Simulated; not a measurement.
**4 guesses for Sn3GeSe4 and where they end**

These are results of an electronic-structure code, DFT PBE, scalar-relativistic, plane waves, PAW, not measurements. All cells share a 420 eV cutoff and Γ-centred k meshes spaced at most about 0.3 Å⁻¹ (about 0.25 or finer for metals, 2π included). No spin polarisation in the final relaxations.

Each guess was relaxed in cell and atoms at zero pressure, within the symmetry of its start. These are static total energies at zero pressure. Coordination counts Ge or Se atoms around Sn (for each partner element, those within 1.25 times its shortest distance or 1.15 times the sum of covalent radii, where it is the nearest in units of that sum or under 1.3). For orderings, «n of Z unlike» gives the unlike atoms among the Z nearest shared sites at the start, averaged over those sites.

```
guess                                   made from  start group  V start (Å³/atom)  end group  V end (Å³/atom)  coordination at the end  gap on mesh (eV)  E over the lowest end (meV/atom)
    1  Sn/Ge on rock salt sites, 6.0 of 12 unlike        Pm-3m               27.1      Pm-3m             26.6                     Sn 6                 0                                10
    2  Sn/Ge on rock salt sites, 6.0 of 12 unlike       I4/mmm               27.1          ?                ?                        ?                 ?                                 ?
    3  Sn/Ge on rock salt sites, 4.0 of 12 unlike       P4/mmm               27.1     P4/mmm             26.6                     Sn 6              0.03                                 6
    4  Sn/Ge on rock salt sites, 5.0 of 12 unlike         Cmmm               27.1       Cmmm             26.6                     Sn 6                 0                                 0
```

Guess 2 as it starts:

```
Sn Ge Se
1.0
    -3.00243    3.00243    6.00485
     3.00243   -3.00243    6.00485
     3.00243    3.00243   -6.00485
Sn Ge Se
3 1 4
Direct
  0.00000 0.00000 0.00000
  0.75000 0.25000 0.50000
  0.25000 0.75000 0.50000
  0.50000 0.50000 0.00000
  0.75000 0.75000 0.00000
  0.25000 0.25000 0.00000
  0.50000 0.00000 0.50000
  0.00000 0.50000 0.50000
```

Question: Predict the end of this guess and its energy over the lowest end.

Answer: It ends in Sn and Ge ordered on rock salt sites, space group I4/mmm (No. 139), with a = 5.975 Å, c = 11.933 Å, 26.6 Å³/atom and no gap; its coordination is Sn 6. It lies 6 meV/atom over the lowest end, within the noise of guess 3 and within the noise of guess 1. Counting Ge or Se atoms around Sn, this end and the lowest (guess 4) both have Sn 6.

```xyz
8
Lattice="-2.9874 2.9874 5.9667 2.9874 -2.9874 5.9667 2.9874 2.9874 -5.9667" Properties=species:S:1:pos:R:3 pbc="T T T"
Sn    0.0000    0.0000    0.0000
Sn    0.0000    2.9874    2.9833
Sn    2.9874    0.0000    2.9833
Ge    0.0000    0.0000    5.9667
Se    0.0000    0.0000    8.8438
Se    0.0000    0.0000    3.0896
Se    0.0000    2.9874    0.0000
Se    2.9874    0.0000    0.0000
```

Energies over the elements count from the elements' standard structures at the same level, with no fitted energy shifts. The references include grey tin.

Question: Is the lowest end bound against the elements?

Answer: Yes: its formation energy is −0.36 eV/atom. Whether it is stable depends on the other phases of the system, which aren't compared here.

The zero gap of Pm-3m may come from the functional, which often closes small gaps. The reference form of Se is held partly by dispersion forces, which this level lacks. Cells relaxed within their symmetry can be saddle points. A lower structure may well exist outside this small set. Some structure types and database cells were kept out of the candidates from the start, so a known form may be missing.

Time and hardware: 4 of the runs behind this (PBE cell relaxation; inputs of 8 atoms) needed 42 s to 5.4 min of wall time each, on one thread of Arm Neoverse V2. Launch command: `dft run input.yaml --threads 1 --pin off --max-ram 2560MiB --backend cpu --events-out ev --progress --plain --runs-dir out`. The hosts were shared, so the times are rough. The program was a development build.
